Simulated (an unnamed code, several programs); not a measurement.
Li3P built on the BiF3 prototype, relaxed with PBE in the unnamed code (plane waves, PAW): it is cubic, Fm-3m (No. 225); conventional cell a = 5.935 Å, 13.07 Å³ an atom. Li has 4 Li at 2.57 Å and 4 P at 2.57 Å; Li has 8 Li at 2.57 Å and 6 P at 2.97 Å; P has 14 Li at 2.57–2.97 Å. The cell was then scaled with its shape and fractional coordinates held. The calculation is spin-unpolarised, and the structure need not be a phase that has been made.

```
V (Å³/atom)  E (meV/atom)
     12.284          7.25
     12.676          1.73
     13.068          0.00
     13.852          5.92
```

(1) Pass a cubic E = c₀ + c₁u + c₂u² + c₃u³, with u = V − 12.970 Å³, through these points.

(2) Where is the minimum, and what bulk modulus follows?

(3) Predict the energy and the pressure at the withheld volume, 13.460 Å³.

Answers

(1) c₀ = 0.10, c₁ = -2.142, c₂ = 11.118, c₃ = -1.3765 (meV and Å³).

(2) dE/du = 0 at u = +0.098, so V₀ = 13.07 Å³. B = V₀ d²E/dV² = 13.07 × (2c₂ + 6c₃u) = 13.07 × 21.426 = 280 meV/Å³, and 1 meV/Å³ is 0.16022 GPa: 45 GPa. A third-order Birch-Murnaghan fit to all five points gives 13.07 Å³ and 45 GPa.

(3) With u = +0.490: E ≈ 1.56 meV and P = −dE/dV ≈ -1.24 GPa. The run gives 1.54 meV and, from its stress, -1.24 GPa.

Timing: 5 of the runs behind this (PBE single point; inputs of 4 atoms) needed 0.48 to 0.51 s of wall time each (median 0.5 s), on 2 threads of Arm Neoverse V1. Launch command: `dft run input.yaml --threads 2 --pin off --max-ram 2764MiB --backend cpu --events-out ev --progress --plain --runs-dir out`. The hosts were shared, and the unnamed code was a development build.
